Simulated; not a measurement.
# AlGaAs2 (zincblende [001] superlattice): band gap by G0W0 on PBEsol

How far does one-shot GW move the PBEsol gap of AlGaAs2 (zincblende [001] superlattice)?

Program: an electronic-structure code. Level of theory: PBEsol, then G0W0 on it, plane waves, PAW. Results are calculated unless marked as measured.

## Step 1: The starting structure

The cell holds 12 atoms: 3 Ga, 6 As and 3 Al. Its edges and angles: a = 4.000 Å, b = 4.000 Å, c = 16.972 Å, α = 90.0°, β = 90.0°, γ = 90.0°. It derives from GaAs. Regions: GaAs, 6 atoms (3 Ga and 3 As); AlAs, 6 atoms (3 Al and 3 As). The structure's axis is c.

The start is a generated structure, not a measured one. The default PAW set here is soft_2. Its files were made with PBE.

## Step 2: Relaxation

The structure is relaxed first.

This step: DFT, PBEsol, plane waves, PAW.

input.yaml

```yaml
crystal:
  lattice:
    - [4.0002798379, 0.0, 0.0]
    - [0.0, 4.0002798379, 0.0]
    - [0.0, 0.0, 16.971756683]
  atoms:
    - { symbol: Ga, position: [0.0, 0.0, 0.0417189594] }
    - { symbol: As, position: [0.5, 0.0, 0.1249477072] }
    - { symbol: Ga, position: [0.5, 0.5, 0.2081764551] }
    - { symbol: As, position: [0.0, 0.5, 0.2914052029] }
    - { symbol: Ga, position: [0.0, 0.0, 0.3746339507] }
    - { symbol: As, position: [0.5, 0.0, 0.4578626985] }
    - { symbol: Al, position: [0.5, 0.5, 0.5410914463] }
    - { symbol: As, position: [0.0, 0.5, 0.6245293652] }
    - { symbol: Al, position: [0.0, 0.0, 0.707967284] }
    - { symbol: As, position: [0.5, 0.0, 0.7914052029] }
    - { symbol: Al, position: [0.5, 0.5, 0.8748431217] }
    - { symbol: As, position: [0.0, 0.5, 0.9582810406] }
kpoints:
  mp_grid: { grid: [6, 6, 2] }
hamiltonian:
  xc: pbesol
scf:
  occupations: { method: fermi_dirac, width: 0.02 }
relax:
  f_tol: 0.015
  max_steps: 100
  cell: {}
output:
  write_density: true
  write_potential: true
  elf: true
  volumetric_format: npy
```

Run with:

```console
> dft run input.yaml --threads 3 --pin off --max-ram 92160MiB --backend cuda --events-out ev --progress --plain --runs-dir out --devices 1 --max-vram 13GiB  # rebuilt from the run's record
```

Numbers of over 12 decimals in the logs are rounded to 6 here.

Output:

```text
GPUs: using 1 of 1 available (devices: 1).
Engine: dft, x86_64-unknown-linux-gnu
Pseudopotentials: kind: paw
Pseudopotential: Ga, paw, valence charge 13, recommended cutoff 420 eV (normal), Ga.paw
Pseudopotential: As, paw, valence charge 15, recommended cutoff 420 eV (normal), As.paw
Pseudopotential: Al, paw, valence charge 3, recommended cutoff 420 eV (normal), Al.paw
Functional definition: PBEsol
  exchange = pbesol_x
  correlation = pbesol_c
device memory: the entry about to start is reckoned to put 4.9 GiB on a device that reports 52.5 GiB free (of which the cap on the GPU budget leaves the run 13.0 GiB)
GPU FFT provider: cuFFT
GPU libraries: cuBLAS 13.8.2, cuFFT 12.4.0, cuSOLVER 12.3.4
Crystal: 12 atoms, lattice volume = 271.586 Å³
Basis set: ecut = 420 eV, 5297 PW (Γ), exchange–correlation on 54×54×240 points (8 copies of the dense FFT grid, shifted against one another)
Bands: 83, of which v1, the nominal top of the filled ones, is band 69 counted from 1 (68 counted from 0)
Symmetry: 4 space group operations
Space group: Pmm2 (ITA 25), of the structure as read, at distance tolerance 6.5e-5 Å
k-points: 32 of 72
Non-local potential: Ga, projectors of the file, l = 0: 2, l = 1: 2, l = 2: 3, l = 3: 1
Non-local potential: As, projectors of the file, l = 0: 2, l = 1: 2, l = 2: 3, l = 3: 1
Non-local potential: Al, projectors of the file, l = 0: 2, l = 1: 2, l = 2: 1
PAW form: soft (Blöchl's): semilocal exchange-correlation on the pseudo side does not see the compensation charge
PAW frozen core: Ga, regenerated for the run's functional, and the local potential with it (the file was generated under x = pbe(κ = 0.804, μ = 0.219515), c = pbe(β = 0.066725))
PAW frozen core: As, regenerated for the run's functional, and the local potential with it (the file was generated under x = pbe(κ = 0.804, μ = 0.219515), c = pbe(β = 0.066725))
PAW frozen core: Al, regenerated for the run's functional, and the local potential with it (the file was generated under x = pbe(κ = 0.804, μ = 0.219515), c = pbe(β = 0.066725))
PAW one-centre angular grid: Ga, 590 points (default); XC on 64 Gauss nodes
PAW one-centre angular grid: As, 590 points (default); XC on 64 Gauss nodes
PAW one-centre angular grid: Al, 110 points (default); XC on 64 Gauss nodes
Initial density: superposition of atomic densities (neutral atoms: chi_scale 0, normalization atom), corrected by the library's trained network
Initial wavefunctions: pseudopotential atomic-orbital guess
GPU buffer pool allocated for 87480 grid points (all kernels)
GPU transforms: local potential and band sums: pruned to the plane-wave sphere, on 27×27×120
Functional: x = pbesol(κ = 0.804, μ = 0.123457), c = pbesol(β = 0.046)
SCF iter   1: F=—  HF=-41685.865733 eV  |F-HF|=—  |Δ(HF+E_count)|=         —  Δρ=2.88e-3  dr2=3.87e-2  ethr=1.77e-3  ⟨swp⟩=6.4  Hψ=9974  notcnv=0  defer=14
preconditioner: auto → Resta (q_TF=auto, 2.437 Å⁻¹)  ε∞=3.6  [insulator: Δε(μ)=1.081 eV  Ē_g=12.351 eV  σ=0.020 eV  W_gap=1.00  n_scr=76 (ndim 8)  ℏωp=19.9 eV  f_vac=0.038  D(μ)=0.00/eV (n_scr^D=0)  ε∞_Penn≈3.6]
SCF iter   2: F=—  HF=-41685.851603 eV  |F-HF|=—  |Δ(HF+E_count)|=   1.41e-2  Δρ=1.60e-3  dr2=1.10e-2  ethr=2.81e-5  ⟨swp⟩=2.9  Hψ=5358  notcnv=0  defer=259
SCF iter   3: F=—  HF=-41685.850506 eV  |F-HF|=—  |Δ(HF+E_count)|=   1.10e-3  Δρ=5.33e-4  dr2=1.18e-3  ethr=7.95e-6  ⟨swp⟩=2.0  Hψ=3816  notcnv=0  defer=259
SCF iter   4: F=—  HF=-41685.850730 eV  |F-HF|=—  |Δ(HF+E_count)|=   2.24e-4  Δρ=2.18e-4  dr2=1.84e-4  ethr=8.54e-7  ⟨swp⟩=2.0  Hψ=4605  notcnv=0  defer=259
SCF iter   5: F=—  HF=-41685.850212 eV  |F-HF|=—  |Δ(HF+E_count)|=   5.18e-4  Δρ=1.13e-4  dr2=2.96e-5  ethr=1.33e-7  ⟨swp⟩=2.0  Hψ=3645  notcnv=0  defer=259
SCF iter   6: F=—  HF=-41685.850871 eV  |F-HF|=—  |Δ(HF+E_count)|=   6.59e-4  Δρ=2.31e-5  dr2=5.55e-6  ethr=2.15e-8  ⟨swp⟩=2.0  Hψ=3645  notcnv=0  defer=259
SCF iter   7: F=—  HF=-41685.850871 eV  |F-HF|=—  |Δ(HF+E_count)|=   5.15e-7  Δρ=9.22e-6  dr2=7.34e-7  ethr=4.02e-9  ⟨swp⟩=2.0  Hψ=4605  notcnv=0  defer=259
SCF iter   8: F=-41685.850872 eV  HF=-41685.850872 eV  |F-HF|=1.99e-8  |Δ(HF+E_count)|=   2.34e-7  Δρ=3.17e-6  dr2=2.07e-8  ethr=7.25e-11  ⟨swp⟩=5.6  Hψ=16353  notcnv=0
SCF 1 converged in 8 iterations: F = -41685.850872 eV  dr2 = 2.07e-8
  greatest PAW one-centre occupation: 0.999 electrons in one spin orbital (limit 2), on the As atom at site 3 (counted from 0), in its partial waves of l = 2
relax step   1: F+E_penalty+E_count = -41685.85087157 eV  Δ(F+E_penalty+E_count) = +0.000e0 eV  max|allowed force component| = 3.218e-2 eV/Å  Δτ_max = 0.0000 Å  P = +0.380 GPa  Ω = 271.586 Å³  (8 SCF iters, dr2 threshold 1.00e-7 eV, accepted)
[...]
relax step   2: F+E_penalty+E_count = -41685.85287987 eV  Δ(F+E_penalty+E_count) = -2.008e-3 eV  max|allowed force component| = 6.374e-3 eV/Å  Δτ_max = 0.0089 Å  P = +0.027 GPa  Ω = 272.910 Å³  energy of the carried Pulay correction = -2.399e-4 eV  (5 SCF iters, dr2 threshold 4.99e-7 eV, accepted)
[...]
relax step   3: F+E_penalty+E_count = -41685.85293060 eV  Δ(F+E_penalty+E_count) = -5.072e-5 eV  max|allowed force component| = 1.606e-3 eV/Å  Δτ_max = 0.0025 Å  P = -0.005 GPa  Ω = 273.036 Å³  energy of the carried Pulay correction = -2.627e-4 eV  (5 SCF iters, dr2 threshold 1.20e-8 eV, accepted)
[...]
relax step   4: F+E_penalty+E_count = -41685.85322109 eV  Δ(F+E_penalty+E_count) = -2.905e-4 eV  max|allowed force component| = 1.611e-3 eV/Å  Δτ_max = 0.0000 Å  P = -0.004 GPa  Ω = 273.036 Å³  stress off target by 6.20e-3 GPa  SCF on the basis re-selected at this cell (its energy is not comparable with the rows above)  (6 SCF iters)
basis re-selected at this cell: Δ(F+E_penalty+E_count) = -2.905e-4 eV, ΔP = +0.001 GPa vs the last step (what re-selecting the basis moved, of the pressure what is left beyond the Pulay correction that the steps carried, after the strain that the cell walked since its last selection, with what the two solves' SCF thresholds leave and, on support functions, any second-order correction that the steps lacked; it is no m [...]
SCF converged after 6 iterations
Free energy (F): -41685.853221 eV
Harris-Foulkes:  -41685.853221 eV  (|F-HF|=0.00e0)
Internal energy: -41685.853221 eV  (E = F + TS)
E sigma→0 (E₀):  -41685.853221 eV
Fermi energy:    7.660013 eV
--- Per-component energies (eV) ---
  E_band       = -1781.930367
  E_kinetic    = 1037.667121
  E_local      = -22206.815167  (includes V_loc(G=0)·N_el)
  E_nonlocal   = -2699.503566
  E_hartree    = 11343.079630
  E_xc         = -795.316089
  E_vxc        = -736.850897  (∫ρ·V_xc dr)
  E_paw        = -17973.398922  (= ΣΔE_a)
  E_vpaw       = 137.413548  (= ΣTr[D̂ρ^β])
  E_aug_tail   = -0.000376  (compensation charges beyond the density's cutoff)
  E_ewald      = -10400.010775
  E_core_change = 8.444923  (= ΣΔE_core)
  E_smearing   = -0.000000  (= −TS)
  E_closure    = -0.000000  (closes the sum)
  Σ components = -41685.853221   (vs F -41685.853221, Δ=0.00e0)
--- Forces (eV/Å), atoms counted from 1 ---
  atom   1  Ga    -0.00000000    -0.00000000     0.00031953
  atom   2  As     0.00000000    -0.00000000    -0.00028572
  atom   3  Ga     0.00000000    -0.00000000    -0.00014625
  atom   4  As     0.00000000    -0.00000000    -0.00003295
  atom   5  Ga     0.00000000    -0.00000000    -0.00040009
  atom   6  As     0.00000000    -0.00000000    -0.00100965
  atom   7  Al     0.00000000    -0.00000000    -0.00059006
  atom   8  As    -0.00000000     0.00000000     0.00014072
  atom   9  Al     0.00000000     0.00000000    -0.00002091
  atom  10  As     0.00000000    -0.00000000    -0.00025075
  atom  11  Al    -0.00000000    -0.00000000     0.00066462
  atom  12  As    -0.00000000     0.00000000     0.00161138
  max |Σ_I F_I| component: 1.25e-7 eV/Å
--- Stress (GPa, compression-positive) ---
       -0.002579       0.000000       0.000000
        0.000000      -0.003916       0.000000
        0.000000       0.000000      -0.006199
  P = ⅓ Tr σ = -0.0042 GPa (-0.042 kbar)
--- Band table (eV; the first three rows and the last of 32) ---
  k-point 0: bands = [... 65 lower, 6.1983, 7.1069, 7.1175, 7.1175, 8.1832, 8.3773, 8.7490, 8.8414, ... 10 higher]
  k-point 1: bands = [... 65 lower, 6.6715, 6.6715, 6.9397, 6.9398, 8.3449, 8.6668, 8.9627, 9.0733, ... 10 higher]
  k-point 2: bands = [... 65 lower, 6.2934, 6.3705, 6.5684, 7.0279, 8.8038, 9.2037, 9.3077, 9.3469, ... 10 higher]
  k-point 31: bands = [... 65 lower, 4.4660, 4.4661, 4.4915, 4.4916, 8.8024, 8.8025, 9.1222, 9.1222, ... 10 higher]
--- Relaxed structure (3 steps of the walk, 3 accepted, 1 SCFs on fresh bases) ---
  F+E_penalty+E_count = -41685.85322109 eV   max|allowed force component| = 1.611e-3 eV/Å   (the final SCF, on the basis selected at the relaxed cell)
  cell:  # Å, volume = 273.0364 Å³
    - [4.011868, 0.0, 0.0]
    - [0.0, 4.011911, 0.0]
    - [0.0, 0.0, 16.963775]
  atoms:
    - { symbol: Ga, position: [0.0, 0.0, 0.041900] }
    - { symbol: As, position: [0.500000, 0.0, 0.125012] }
    - { symbol: Ga, position: [0.500000, 0.5, 0.208074] }
    - { symbol: As, position: [0.0, 0.5, 0.291137] }
    - { symbol: Ga, position: [0.0, 0.0, 0.374244] }
    - { symbol: As, position: [0.500000, 0.0, 0.457630] }
    - { symbol: Al, position: [0.500000, 0.5, 0.540936] }
    - { symbol: As, position: [0.0, 0.5, 0.624484] }
    - { symbol: Al, position: [0.0, 0.0, 0.708071] }
    - { symbol: As, position: [0.500000, 0.0, 0.791659] }
    - { symbol: Al, position: [0.500000, 0.5, 0.875205] }
    - { symbol: As, position: [0.0, 0.5, 0.958511] }
```

Elapsed: 18 s, on 1 × NVIDIA H100 80GB HBM3 (shared by 6 runs) with 3 threads of AMD EPYC 7R13 (Zen 3), shared host; peak memory 1 GiB; 31 s of CPU time.

The steps of the relaxation:

```
step  energy less that of the first step (eV)  largest force component (eV/Å)  pressure (GPa)  volume (Å³)
   1                                   0.0000                          0.0322            0.38       271.59
   2                                  -0.0020                          0.0064            0.03       272.91
   3                                  -0.0021                          0.0016            0.00       273.04
  4*                                  -0.0023                          0.0016            0.00       273.04
```

Relaxation steps marked * repeat the geometry before them on a plane-wave basis chosen anew for their cell, so energy and pressure can jump there.

Forces are held to the 4 operations that the run works with; a distortion that breaks them can't arise in this run.

```
     cell as run  before   after  change
           a (Å)   4.000   4.012  +0.3 %
           b (Å)   4.000   4.012  +0.3 %
           c (Å)  16.972  16.964  -0.0 %
volume (Å³/atom)   22.63   22.75  +0.5 %
```

The relaxed structure:

```cif
data_structure
_symmetry_space_group_name_H-M 'P 1'
_symmetry_Int_Tables_number 1
_cell_length_a 4.0119
_cell_length_b 4.0119
_cell_length_c 16.9638
_cell_angle_alpha 90.000
_cell_angle_beta 90.000
_cell_angle_gamma 90.000
_cell_volume 273.04
loop_
_atom_site_label
_atom_site_type_symbol
_atom_site_fract_x
_atom_site_fract_y
_atom_site_fract_z
_atom_site_occupancy
Ga1 Ga 0.00000 0.00000 0.04190 1
As2 As 0.50000 0.00000 0.12501 1
Ga3 Ga 0.50000 0.50000 0.20807 1
As4 As 0.00000 0.50000 0.29114 1
Ga5 Ga 0.00000 0.00000 0.37424 1
As6 As 0.50000 0.00000 0.45763 1
Al7 Al 0.50000 0.50000 0.54094 1
As8 As 0.00000 0.50000 0.62448 1
Al9 Al 0.00000 0.00000 0.70807 1
As10 As 0.50000 0.00000 0.79166 1
Al11 Al 0.50000 0.50000 0.87520 1
As12 As 0.00000 0.50000 0.95851 1
```

The program's warnings for this run: band table not solved further.

(Continued in part 2 of 3.)

[Paths, hosts, dates, memory and timing lines, banners, echoed tables and standing remarks are left out of the program output.]

[Logs are printed without paths, hosts, clocks, repeated set-up lines and the standing remarks that a program may print on its own settings, such as how far it seeks lower states.]

[Runs of the session that timed out or met a known fault of the program may be left out.]

[Cells called generated may have been cut or substituted from an entry of the Crystallography Open Database or the Materials Project.]

[Hosts, paths, dates, database ids (printed as entryN), source tags and the programs' standing remarks are cut or masked in the printed files.]

[Where an RPA ε∞ is given, it is that of the G0W0 mesh and is not shown converged in it. Names of k-points follow the symmetry that the program found, which can be lower than the space group named. Band edges on a path are those of the sampled points; other points can move an edge, and change direct to indirect where valleys lie close.]

[Hybrid gaps are those of their k-mesh and are not shown converged in it.]
